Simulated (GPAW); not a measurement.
Runs of GPAW 26.7.0 on GaF. The structure is tetragonal, space group P4/mmm (No. 123). The conventional cell has a = 2.888 Å, b = 2.888 Å, c = 3.916 Å, α = 90.00°, β = 90.00°, γ = 90.00°. Ga (site symmetry 4/mmm) is surrounded by 8 F at 2.83 Å and 4 Ga at 2.89 Å. F (site symmetry 4/mmm) has 8 Ga at 2.83 Å and 4 F at 2.89 Å as nearest neighbours. The cell was built by a generator and needn't be a form met in nature.

```csv
task,level,potentials or basis,cell,k mesh,cutoff (eV),smearing,maxiter,convergence,optimizer,fmax,max steps,gap on the mesh (eV),pressure (GPa),relaxed volume (Å³/atom)
single point,PBE,"GPAW PAW data sets (gpaw-data 1.2.1), pw",as given,7 × 7 × 6,600,fermi-dirac 0.05 eV,120,default,-,-,-,0.77,(a),-
relaxation of cell and atoms,RPBE+D4,"the program's PAW data sets (release 1.2.1) made for this functional, pw",relaxed,9 × 9 × 7,800,fermi-dirac 0.05 eV,150,density=1e-05 forces=0.0001,BFGS,0.02 eV/Å,60,(c),0.2,14.89
optical spectrum,RPBE,"the program's PAW data sets (release 1.2.1) made for this functional, pw",as given,7 × 7 × 6,600,fermi-dirac 0.001 eV,150,-,-,-,-,0.73,-,-
optical spectrum,PBE,"GPAW PAW data sets (gpaw-data 1.2.1), pw",as given,7 × 7 × 6,600,fermi-dirac 0.001 eV,150,-,-,-,-,0.77,-,-
relaxation of cell and atoms,RPBE+D3(BJ),"the program's PAW data sets (release 1.2.1) made for this functional, pw",relaxed,9 × 9 × 7,800,fermi-dirac 0.05 eV,150,density=1e-05 forces=0.0001,BFGS,0.02 eV/Å,60,(b),-0.1,13.45
relaxation of cell and atoms,RPBE,"the program's PAW data sets (release 1.2.1) made for this functional, pw",relaxed,9 × 9 × 7,800,fermi-dirac 0.05 eV,150,density=1e-05 forces=0.0001,BFGS,0.02 eV/Å,60,1.45,0.0,16.30
```

Alike in all rows: no spin polarisation.

Q: Estimate the missing entries.

A: (a) -4.5; (b) 0.68; (c) 1.05.

Caveats: an odd mesh through Γ misses points on the zone boundary, where band edges often lie; the data sets keep Ga 3d, Li 1s and Be 1s frozen, and some such compounds lay over 1.5 % in volume off other programs (some runs); the real-space grid changes only in steps as the cell moves (some runs); the long-wavelength limit can be off by a per cent or two (some runs); independent-particle spectra lack excitons (some runs); the cutoff is short for stress and forces, so pressures can be off by a GPa or more (some runs); the volume moved by over 15 % at a fixed basis, so the end points are rough (some runs).

A k mesh can miss the band edges, and the runs leave out spin-orbit coupling on Ga.

Time and hardware: 6 timed runs behind this (inputs of 2 atoms) took 12 s to 4 min of wall time each (median 3.2 min), on one thread of Arm Neoverse V1. Among them: PBE single point, 12 s; RPBE+D3(BJ) cell relaxation, 2.7 min; RPBE+D4 cell relaxation, 3.1 min; RPBE cell relaxation, 3.3 min. The times give a sense of scale, and aren't a controlled comparison. The hosts were shared, so the times are rough.
